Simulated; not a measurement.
# Kick test of a cell of NiGe₂Pt

The cell was found from a structure generator's guess, not taken from experiment.

These are results of DFT PBE, scalar-relativistic, plane waves, PAW, not measurements. Cutoff 420 eV; k points 10×8×6 on the computed 8-atom cell (Γ-centred); Gaussian smearing, width 0.10 eV; no spin polarisation.

The cell below (8 atoms, space group Pmn2_1 (No. 31)) is relaxed within its symmetry.

```
CELL_PARAMETERS angstrom
3.64928 0.00000 0.00000
0.00000 5.58232 0.00000
0.00000 0.00000 6.05937
ATOMIC_POSITIONS crystal
Ni 0.00000 0.74958 0.80813
Ni 0.50000 0.25042 0.30813
Ge 0.00000 0.94175 0.41090
Ge 0.50000 0.57028 0.59134
Ge 0.50000 0.05825 0.91090
Ge 0.00000 0.42972 0.09134
Pt 0.50000 0.74360 0.18964
Pt 0.00000 0.25640 0.68964
```

For the test it was strained at random (σ = 1.5 % a component), the atoms were moved at random (σ = 0.10 Å), and all was relaxed again on a coarse 6×4×4 mesh (in the run’s order of axes) with 0.20 eV smearing, with no symmetry imposed.

These runs have no spin–orbit coupling, which can matter for Pt. Trial moments died out on the coarse mesh, so the last step has no spin; another magnetic start might hold.

**Question.** Is the structure stable against such a distortion?

**Answer.** It returns, within 1 meV/atom of the unmoved cell on that mesh and with the same symmetry when read at 0.1 Å. No instability shows in this cell; modes of other wave vectors, which need another repeat, aren't tested.

Wall times with 8 atoms in the input, where recorded: PBE single point (2 runs), 11 to 57 s each; PBE cell relaxation (2 runs), 2.6 to 3.9 min each. They ran on 4 threads of Intel Xeon at 2.7 GHz. Launch command: `dft run input.yaml --threads 4 --pin off --max-ram 8192MiB --backend cpu --events-out ev --progress --plain --runs-dir out`. The times give a sense of scale, and aren't a controlled comparison. The hosts were shared with other jobs. The program was a development build.
